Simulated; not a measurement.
# ThGa2 (AlB2 type): a single-point run

Aim: a sound single-point run of ThGa2 (AlB2 type). The structure is shown as the input types it.

Computed with an electronic-structure code (DFT r2SCAN, scalar-relativistic, plane waves, PAW, unless a step's input says otherwise).

2 further runs of the same task are left out: 2 that didn't finish.

**1. The system as given**

It takes space group P6/mmm (No. 191, hexagonal). Conventional cell: a = 4.235 Å, b = 4.235 Å, c = 4.286 Å, α = 90.00°, β = 90.00°, γ = 120.00°. Around Th (site symmetry 6/mmm) lie 12 Ga at 3.25 Å. Ga (site symmetry -6m2) is surrounded by 3 Ga at 2.45 Å.

Coordinates:

```cif
data_structure
_symmetry_space_group_name_H-M 'P6/mmm'
_symmetry_Int_Tables_number 191
_cell_length_a 4.2349
_cell_length_b 4.2349
_cell_length_c 4.2855
_cell_angle_alpha 90.000
_cell_angle_beta 90.000
_cell_angle_gamma 120.000
_cell_volume 66.56
loop_
_atom_site_label
_atom_site_type_symbol
_atom_site_symmetry_multiplicity
_atom_site_Wyckoff_symbol
_atom_site_fract_x
_atom_site_fract_y
_atom_site_fract_z
_atom_site_occupancy
Th1 Th 1 a 0.00000 0.00000 0.00000 1
Ga1 Ga 2 d 0.33333 0.66667 0.50000 1
```

**2. The calculation**

File input.yaml:

```yaml
crystal:
  lattice:
    - [4.234902079185, 0.0, 0.0]
    - [-2.117451039592, 3.667532783113, 0.0]
    - [0.0, 0.0, 4.2855029166]
  atoms:
    - { symbol: Th, position: [0.0, 0.0, 0.0] }
    - { symbol: Ga, position: [0.3333333333333, 0.6666666666667, 0.5] }
    - { symbol: Ga, position: [0.6666666666667, 0.3333333333333, 0.5] }
basis:
  ecutwfc: 500
  ecutrho_ratio: 4
kpoints:
  mp_grid: { grid: [1, 1, 1] }
hamiltonian:
  xc: r2scan
scf:
  occupations: { method: gaussian, width: 0.05 }
  max_iter: 60
output:
  forces: true
  stress: true
```

On the command line:

```
$ dft run input.yaml --threads 4 --pin off --max-ram 8192MiB --backend cpu --events-out ev --progress --plain --runs-dir out
```

**Question.** How will this run end, and is anything wrong with its input?

The program finished normally. Convergence says nothing about whether the input makes sense.

Look at the input: kpoints.mp_grid.grid is [1, 1, 1]. Band dispersion is ignored when only one k-point is used.

Run again and compare: set kpoints.mp_grid.grid to [10, 10, 8].

Timing: of two timed runs behind this (inputs of 3 atoms), the shorter took 0.58 s of wall time and the longer 10 s, on 4 threads of AMD EPYC 9R45 (Zen 5). Among them: r2SCAN single point, 10 s. The hosts were shared, and the program was a development build.
